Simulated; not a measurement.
Theory: DFT PBE, scalar-relativistic, plane waves, PAW. Cutoff 420 eV, Γ-centred meshes of about 0.25 Å⁻¹ or finer for metals and 0.3 Å⁻¹ for insulators (2π included), Gaussian smearing. Collinear spin where magnetic atoms keep a moment.

Temperature and zero-point effects are left out.

Two relaxed structures of CdCoCl4:

A. (ferromagnetic moments up to 2.4 μB)

```xyz
6
Lattice="5.5118 0.0000 0.0000 0.0000 5.5118 0.0000 0.0000 0.0000 5.5118" Properties=species:S:1:pos:R:3 pbc="T T T"
Cd    0.0000    0.0000    0.0000
Co    2.7559    2.7559    2.7559
Cl    4.0632    4.0632    4.0632
Cl    1.4486    1.4486    4.0632
Cl    1.4486    4.0632    1.4486
Cl    4.0632    1.4486    1.4486
```

B. (ferromagnetic moments up to 2.5 μB)

```xyz
6
Lattice="3.5528 0.0000 0.0000 -1.7764 3.0768 0.0000 0.0000 0.0000 14.2656" Properties=species:S:1:pos:R:3 pbc="T T T"
Cd    1.7764    1.0256    7.1328
Co    1.7764    1.0256    0.0000
Cl    0.0000    2.0512    8.8066
Cl    0.0000    2.0512    5.4590
Cl    0.0000    0.0000   12.7968
Cl    0.0000    0.0000    1.4688
```

Question: Which form is favoured at zero pressure, and by what margin per atom?

Answer: A is lower, by 9 meV/atom. A has space group P-43m (No. 215), 27.9 Å³/atom and a gap of 0.52 eV on its mesh; B has space group P-6m2 (No. 187), 26.0 Å³/atom and no gap. Counting Cl atoms around Cd and Co (those within 1.25 times the shortest such distance or 1.15 times the sum of covalent radii), A has Cd 4, Co 4 and B has Cd 6, Co 6. Both come from trial cells of a structure search, whose lowest cell (Cmmm, 23.3 Å³/atom) lies 113 meV/atom below the lower of the two.

For metals, differences of a few meV/atom aren't resolved. Weakly bound directions are ill-defined at this level, which has no dispersion term (P-6m2), and this can change margins and order among such cells. Kohn–Sham gaps at this level usually fall short of measured ones. No Hubbard U is applied to the open shell of Co. Another magnetic order may lie lower. In such compounds a missing gap is often an artefact of a semilocal functional without U, since the open shell pins the Fermi level. Cells relaxed within their symmetry can be saddle points. Some types were kept out of the candidates beforehand, so the set may lack a known form.

Time and hardware: 3 of the runs behind this (PBE cell relaxation; inputs of 6 atoms) needed 3.4 to 12 min of wall time each, on one thread of Arm Neoverse V1. Launch command: `dft run input.yaml --threads 1 --pin off --max-ram 2560MiB --backend cpu --events-out ev --progress --plain --runs-dir out`. The hosts were shared, and the program was a development build.
